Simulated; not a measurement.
**ZnSe: one input, then a changed one**

The cell is built from the wurtzite type as a first guess.

First run: DFT, PBE, PAW with the program's default frozen-core files, scalar-relativistic.

Command: `dft run input.yaml --threads 1 --pin off --max-ram 3072MiB --backend cpu --events-out ev --progress --plain --runs-dir out` The run took 73 s on 1 thread of Arm Neoverse V1 (shared host).

```yaml
crystal:
  lattice:
    - [4.077115926, 0.0, 0.0]
    - [-2.038557963, 3.5308859661, 0.0]
    - [0.0, 0.0, 6.6456989594]
  atoms:
    - { symbol: Zn, position: [0.3333333333, 0.6666666667, 0.0] }
    - { symbol: Zn, position: [0.6666666667, 0.3333333333, 0.5] }
    - { symbol: Se, position: [0.3333333333, 0.6666666667, 0.376] }
    - { symbol: Se, position: [0.6666666667, 0.3333333333, 0.876] }
kpoints:
  mp_grid: { grid: [12, 12, 6] }
scf:
  occupations: { method: fermi_dirac, width: 0.05 }
hamiltonian:
  xc: pbe
  pseudopotentials: { kind: paw }
output:
  forces: true
  stress: true
relax:
  f_tol: 0.005
  max_steps: 80
  cell: {}
```

Result: converged; relaxed volume 23.574 Å³/atom; 25 SCF iterations in all.

A second input differs as follows:

```diff
@@ -13,4 +13,5 @@
 scf:
   occupations: { method: fermi_dirac, width: 0.05 }
+  max_iter: 50
 hamiltonian:
   xc: pbe
@@ -23,3 +24,6 @@
   max_steps: 80
   cell: {}
+magnetization:
+  spin_polarized: true
+  initial_magnetization: 7
```

Q: Does the change harm the result?

A: Not here: the run converged; energy at zero smearing 0.0 meV/atom from the first run; relaxed volume 23.574 Å³/atom; moment 0.00 μB; 33 SCF iterations in all, so the odd setting did no harm in this case.
